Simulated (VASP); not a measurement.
VASP inputs for Na$_{2}$S (strained antifluorite)

INCAR

```
LCHARG = .FALSE.
NSW = 0
GGA = PE
PREC = Accurate
EDIFF = 1E-7
ENCUT = 520
NELM = 120
ISIF = 2
IBRION = -1
ISMEAR = -1
NBANDS = 17
LWAVE = .FALSE.
LREAL = .FALSE.
SIGMA = 0.02
LASPH = .TRUE.
```

KPOINTS

```
KPOINTS created by Atomic Simulation Environment
0
Gamma
8 8 8
0 0 0
```

KPOINTS_OPT

```
special points
6
Reciprocal
0.0000000000 0.0000000000 0.0000000000 1
0.5000000000 0.0000000000 0.5000000000 1
0.6250000000 0.2500000000 0.6250000000 1
0.3750000000 0.3750000000 0.7500000000 1
0.5000000000 0.5000000000 0.5000000000 1
0.5000000000 0.2500000000 0.7500000000 1
```

POSCAR

```
S  Na
 1.0000000000000000
     0.1085144150000000    3.3639468658000000    3.3639468658000000
     3.3639468658000000    0.1085144150000000    3.3639468658000000
     3.3639468658000000    3.3639468658000000    0.1085144150000000
 S   Na
   1   2
Cartesian
 -0.0000000000000000  0.0000000000000000  0.0000000000000000
  1.7011955423382614  1.7011955423382614  1.7011955423382614
  5.1352126042617385  5.1352126042617385  5.1352126042617385
```

VASP ran with the recommended PBE PAW datasets (20 valence electrons in the cell).

Problem. Estimate the main results of this run.

Solution. gap between bands v and c 2.32 eV; least direct gap 2.32 eV; pressure -0.5 GPa.

Band v is the last that the valence electrons fill when counted band by band, and c is the next. Levels in eV from the top of v:

| point | v−1 | v | c | c+1 |
| --- | --- | --- | --- | --- |
| Γ | 0.00 | 0.00 | 2.32 | 7.24 |
| X | -0.54 | -0.42 | 3.78 | 5.87 |
| K | -0.96 | -0.33 | 4.48 | 6.20 |
| L | -0.10 | -0.10 | 4.68 | 6.16 |
| W | -1.00 | -0.60 | 4.72 | 6.91 |

Time and hardware: the PBE single point behind this (3 atoms in its input) took 70 s of wall time on one MPI rank of Intel Xeon Platinum 8488C. Command: `mpirun -np 1 vasp_std`. The host was shared with other jobs.
